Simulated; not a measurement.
# TiAg single point

input.yaml

```yaml
crystal:
  lattice:
    - [5.722016, 0.040571, -0.156841]
    - [0.020286, 2.785592, -0.00935]
    - [-0.110172, -0.013136, 3.976621]
  atoms:
    - { symbol: Ag, position: [0.992542, 0.986956, 0.970502] }
    - { symbol: Ti, position: [0.494734, 0.970596, 0.974413], spin: 1, spin_axis: [0.0954, -0.74422, 0.66108] }
    - { symbol: Ti, position: [0.242158, 0.483608, 0.516146], spin: 1, spin_axis: [0.0954, -0.74422, 0.66108] }
    - { symbol: Ag, position: [0.76299, 0.510909, 0.484916] }
kpoints:
  mp_grid: { grid: [3, 6, 5], shift: [0.5, 0.5, 0.5] }
magnetization:
  noncollinear: true
  spin_orbit: true
scf:
  occupations: { method: gaussian, width: 0.0495 }
  lower_state_search: "off"
  max_iter: 200
hamiltonian:
  pseudopotentials: { kind: paw_fr }
  xc: pbe
basis:
  ecutwfc: 420
  fft_grid_basis: typed
output:
  forces: true
  stress: true
  eigenvalues: true
  bader: true
  populations: true
  elf: true
  write_potential: true
  volumetric_format: npy
  dos:
    e_range: [-12, 8]
    de: 0.05
    projected: { site_lists: { Ag: [Ag], Ti: [Ti] } }
    method: { smearing: { sigma: 0.1, scheme: gaussian } }
checkpoint:
  read: saved_state
```

The run starts from an earlier solution of this cell. No atom carries over 0.3 μB, and the net moment is 0.46 μB a cell; the state need not be the lowest.

Parts of the output:

```
Magnetization: |M| = 0.4610 μB,  M = (+0.0393, -0.3476, +0.3003) μB
Absolute magnetization: 0.4638 μB (∫|m|, with the PAW one-centre terms)
  site 0: m = (+0.0004, -0.0055, +0.0047) μB, |m| = 0.0073 μB  (R = 1.09 Å)
  site 1: m = (+0.0140, -0.1188, +0.1027) μB, |m| = 0.1576 μB  (R = 1.09 Å)
  site 2: m = (+0.0141, -0.1218, +0.1051) μB, |m| = 0.1615 μB  (R = 1.09 Å)
  site 3: m = (+0.0003, -0.0044, +0.0038) μB, |m| = 0.0059 μB  (R = 1.09 Å)
Free energy (F): -20184.5468 eV
Harris-Foulkes:  -20184.5468 eV  (|F-HF|=2.51e-9)
Internal energy: -20184.5418 eV  (E = F + TS)
E sigma→0 (E₀):  -20184.5443 eV
Entropy (-TS):   -0.0050 eV (-1.248 meV/atom)
Fermi energy:    17.1412 eV
--- Per-component energies (eV) ---
  E_band       = -728.2759
  E_kinetic    = 1606.1462
  E_local      = -6319.0699  (includes V_loc(G=0)·N_el)
  E_nonlocal   = 169.7665
  E_hartree    = 2846.5793
  E_xc         = -569.0692
  E_vxc        = -719.7470  (∫ρ·V_xc dr)
  E_paw        = -9899.1935  (= ΣΔE_a)
  E_vpaw       = -1158.5322  (= ΣTr[D̂ρ^β])
  E_aug_tail   = 0.0009  (compensation charges beyond the density's cutoff)
  E_ewald      = -8019.7020
  E_smearing   = -0.0050  (= −TS)
--- Forces (eV/Å), atoms counted from 1 ---
  atom   1  Ag     0.4656     0.1902     1.3096
  atom   2  Ti     0.5966     0.2845     0.2235
  atom   3  Ti     0.1146    -0.1458    -0.8151
  atom   4  Ag    -1.1768    -0.3288    -0.7180
--- Stress (GPa, compression-positive) ---
       17.4292       0.1258       3.8580
        0.1258      14.5402       0.8022
        3.8580       0.8021       9.8645
  P = ⅓ Tr σ = 13.9446 GPa (139.446 kbar)
--- Löwdin populations: 4 sites ---
  site symbol       q [e]
     0     Ag     18.7414
     1     Ti     11.9283
     2     Ti     11.9382
     3     Ag     18.7486
  spilling = 0.0104 (of n_electrons = 62.0000)
--- Bader charges: 4 sites ---
  site symbol  charge [e]  shift [e]  m_x [muB]  m_y [muB]  m_z [muB]
     0     Ag     -0.6522     0.0019     0.0014    -0.0169     0.0146
     1     Ti      0.6311     0.0017     0.0184    -0.1561     0.1350
     2     Ti      0.6450     0.0018     0.0185    -0.1588     0.1373
     3     Ag     -0.6238     0.0015     0.0012    -0.0156     0.0135
```

Origin: a cell with a point defect, so it need not be a known compound. Caveats: the SCF threshold is loose for a stress; the k mesh is coarse if the cell is a metal.

Time and hardware: the run behind this (4 atoms in its input) took 2.1 min of wall time on 2 threads (processor not recorded). The program was a development build.
